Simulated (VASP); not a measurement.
Runs of VASP 6.6.1 on PtS. It takes space group F-43m (No. 216, cubic). Conventional cell: a = 5.791 Å, b = 5.791 Å, c = 5.791 Å, α = 90.00°, β = 90.00°, γ = 90.00°. Pt (site symmetry -43m) is surrounded by 4 S at 2.51 Å. Around S (site symmetry -43m) lie 4 Pt at 2.51 Å. The cell comes from a database or a generator and needn't be the stable form of this composition.

```tsv
level	potentials or basis	spin	U	fixed moment (μB)	gap on the mesh (eV)	pressure (GPa)	moment (μB)
r2SCAN+U	VASP PAW PBE potentials, release 64 (Pt, S)	collinear, ferromagnetic start	Pt d U = 8 eV	-	none	-18.8	0.37
r2SCAN+U	VASP PAW PBE potentials, release 64 (Pt, S)	collinear, random start	Pt d U = 8 eV	-	none	-19.1	0.00
r2SCAN	VASP PAW PBE potentials, release 64 (Pt, S)	collinear, ferromagnetic start	-	-	none	-16.3	0.00
r2SCAN+U	VASP PAW PBE potentials, release 64 (Pt, S)	collinear, ferromagnetic start	Pt d U = 8 eV	1	-	(b)	1.00
r2SCAN+U	VASP PAW PBE potentials, release 64 (Pt, S)	collinear, zero start	Pt d U = 8 eV	-	none	-19.1	0.00
r2SCAN	VASP PAW PBE potentials, release 64 (Pt, S)	collinear, ferromagnetic start	-	3	-	(a)	3.00
LDA+U	VASP PAW LDA potentials, release 64 (Pt, S)	collinear, ferromagnetic start	Pt d U = 8 eV	-	none	-22.5	0.00
r2SCAN	VASP PAW PBE potentials, release 64 (Pt, S)	collinear, random start	-	-	none	-16.3	0.00
```

Alike in all rows: task single point; cell as given; k mesh 6 × 6 × 6; cutoff (eV) 520; smearing gaussian 0.05 eV.

Question: Estimate the missing entries.

Answer: (a) -3.9; (b) -17.2.

Caveats: the PAW data sets were made with another functional, which shifts forces and pressure a little (some runs); so large a pressure means that the cell lies far from this level's equilibrium, or that cutoff or potentials fall short (some runs); the potentials were made for another functional, which shifts forces and pressure (some runs); the total moment is fixed, so each spin has its own Fermi level (some runs); the moment is held away from its start (some runs).

A k mesh can miss the band edges, and the runs leave out spin-orbit coupling on Pt.

A gap of «none» marks a metal or a gap under the smearing width.

Wall time of the runs with 2 atoms in the input: LDA+U single point, 18 s; r2SCAN single point (3 runs), 45 to 81 s each; r2SCAN+U single point (4 runs), 61 s to 2 min each. They ran on one MPI rank of Intel Xeon Platinum 8559C (Emerald Rapids). Launch command: `mpirun -np 1 vasp_std > vasp.out`. This isn't a like-for-like benchmark. The hosts were shared, so the times are rough.
